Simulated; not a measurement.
Computed with DFT PBE, scalar-relativistic, plane waves, PAW. All cells share a 420 eV cutoff and Γ-centred k meshes spaced at most about 0.3 Å⁻¹ (about 0.25 or finer for metals, 2π included). No spin polarisation in the final relaxations.

All energies are static (0 K, no zero-point motion).

Two forms of Hf3Si2O were relaxed alike.

A.

```xyz
6
Lattice="2.9712 1.7154 3.1691 -2.9712 1.7154 3.1691 0.0000 -3.4309 3.1691" Properties=species:S:1:pos:R:3 pbc="T T T"
Hf    1.4856    0.8577    1.5846
Hf   -1.4856    0.8577    1.5846
Hf    0.0000   -1.7154    1.5846
Si    0.0000    0.0000    5.8696
Si    0.0000    0.0000    3.6378
O     0.0000    0.0000    0.0000
```

B.

```xyz
6
Lattice="3.4068 -4.6295 0.0000 3.4068 4.6295 0.0000 0.0000 0.0000 4.0310" Properties=species:S:1:pos:R:3 pbc="T T T"
Hf    3.4068    1.8956    0.0000
Hf    3.4068   -1.8956    0.0000
Hf    0.0000    0.0000    2.0155
Si    1.7034    2.3147    2.0155
Si    1.7034   -2.3147    2.0155
O     3.4068    0.0000    0.0000
```

Question: Which form is favoured at zero pressure, and by what margin per atom?

Answer: A is lower, by 120 meV/atom. A has space group R-3m (No. 166), 16.2 Å³/atom and no gap on its mesh; B has space group Cmmm (No. 65), 21.2 Å³/atom and no gap. Counting Hf or Si atoms around O (for each partner element, those within 1.25 times its shortest distance or 1.15 times the sum of covalent radii, where it is the nearest in units of that sum or under 1.3), A has O 6 and B has O 2. A holds Si–Si pairs (shortest 2.23 Å); in B the shortest Si–Si distance is 3.41 Å. The denser one is the lower, and pressure would at first widen the difference. In A, Hf has 2 O at 2.34 Å, 2 Si at 2.68 Å and 4 Hf at 2.97 Å; Si is surrounded by 1 Si at 2.23 Å and 3 Hf at 2.68 Å; around O lie 6 Hf at 2.34 Å. In B, Hf on a site of symmetry m2m has 1 O at 1.90 Å and 4 Si at 2.67 Å; around Si lie 4 Hf at 2.67 Å and 2 Hf at 2.87 Å; O is surrounded by 2 Hf at 1.90 Å; 1 more site not described. Both come from invented guesses. A third cell relaxed alike, in P-3m1, lies 104 meV/atom below the lower of the two.

These runs have no spin–orbit coupling, which can matter for Hf. Cells relaxed within their symmetry can be saddle points.

Cost: 3 of the runs behind this (PBE cell relaxation; inputs of 6 atoms) needed 3.5 to 33 min of wall time each, on one thread of Intel Xeon at 2.5 GHz (Skylake/Cascade Lake). Launch command: `dft run input.yaml --threads 1 --pin off --max-ram 2560MiB --backend cpu --events-out ev --progress --plain --runs-dir out`. The hosts were shared, and the program was a development build.
